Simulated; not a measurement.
Method: DFT PBE, scalar-relativistic, plane waves, PAW. Cutoff 420 eV, Γ-centred meshes of about 0.25 Å⁻¹ or finer for metals and 0.3 Å⁻¹ for insulators (2π included), Gaussian smearing. No spin polarisation.

All energies are static (0 K, no zero-point motion).

Two forms of TiRu4 were relaxed alike.

A.

```cif
data_structure
_symmetry_space_group_name_H-M 'P2_1/m'
_symmetry_Int_Tables_number 11
_cell_length_a 4.7716
_cell_length_b 4.3493
_cell_length_c 7.2278
_cell_angle_alpha 90.000
_cell_angle_beta 108.742
_cell_angle_gamma 90.000
_cell_volume 142.05
loop_
_atom_site_label
_atom_site_type_symbol
_atom_site_symmetry_multiplicity
_atom_site_Wyckoff_symbol
_atom_site_fract_x
_atom_site_fract_y
_atom_site_fract_z
_atom_site_occupancy
Ti1 Ti 2 e 0.04992 0.25000 0.80098 1
Ru1 Ru 2 e 0.13746 0.75000 0.60086 1
Ru2 Ru 2 e 0.33971 0.75000 0.99447 1
Ru3 Ru 2 e 0.27716 0.25000 0.20695 1
Ru4 Ru 2 e 0.54158 0.75000 0.40396 1
```

B.

```cif
data_structure
_symmetry_space_group_name_H-M 'I4/m'
_symmetry_Int_Tables_number 87
_cell_length_a 6.1124
_cell_length_b 6.1124
_cell_length_c 3.8215
_cell_angle_alpha 90.000
_cell_angle_beta 90.000
_cell_angle_gamma 90.000
_cell_volume 142.78
loop_
_atom_site_label
_atom_site_type_symbol
_atom_site_symmetry_multiplicity
_atom_site_Wyckoff_symbol
_atom_site_fract_x
_atom_site_fract_y
_atom_site_fract_z
_atom_site_occupancy
Ti1 Ti 2 a 0.00000 0.00000 0.00000 1
Ru1 Ru 8 h 0.09604 0.69104 0.50000 1
```

Question: Which form is favoured at zero pressure, and by what margin per atom?

Answer: A is lower, by 25 meV/atom. A has Ti and Ru ordered on hcp sites, space group P2_1/m (No. 11), 14.2 Å³/atom and no gap on its mesh; B has Ti and Ru ordered on fcc sites, space group I4/m (No. 87), 14.3 Å³/atom and no gap. In A, Ti is surrounded by 12 Ru at 2.67–2.81 Å; Ru on its first site has 9 Ru at 2.67–2.76 Å and 3 Ti at 2.72–2.75 Å; Ru on its second site has 8 Ru at 2.65–2.83 Å and 4 Ti at 2.71–2.81 Å; 2 more sites not described. In B, Ti has 12 Ru at 2.73–2.75 Å; Ru is surrounded by 9 Ru at 2.61–2.80 Å and 3 Ti at 2.73–2.75 Å. Both come from trial cells of a structure search.

For metals, differences of a few meV/atom aren't resolved. Trial moments fell under 0.15 μB along the way in P2_1/m and I4/m; another start might hold them. With atoms moved at random, A came back. B had no clear such test and can be a saddle point.

Wall-clock times, where recorded: PBE single point (2 runs, 5 to 10 atoms), 17 to 68 s each on one thread; PBE cell relaxation (2 runs, 5 to 10 atoms), 78 s to 7.7 min each on one thread; PBE phonon run, 16 min on 3 threads. They ran on Intel Xeon Platinum 8488C (Sapphire Rapids). Launch command of the longest: `dft run input.yaml --threads 3 --pin off --max-ram 7680MiB --backend cpu --events-out ev --progress --plain --runs-dir out`. The times give a sense of scale, and aren't a controlled comparison. The hosts were shared with other jobs. The program was a development build.
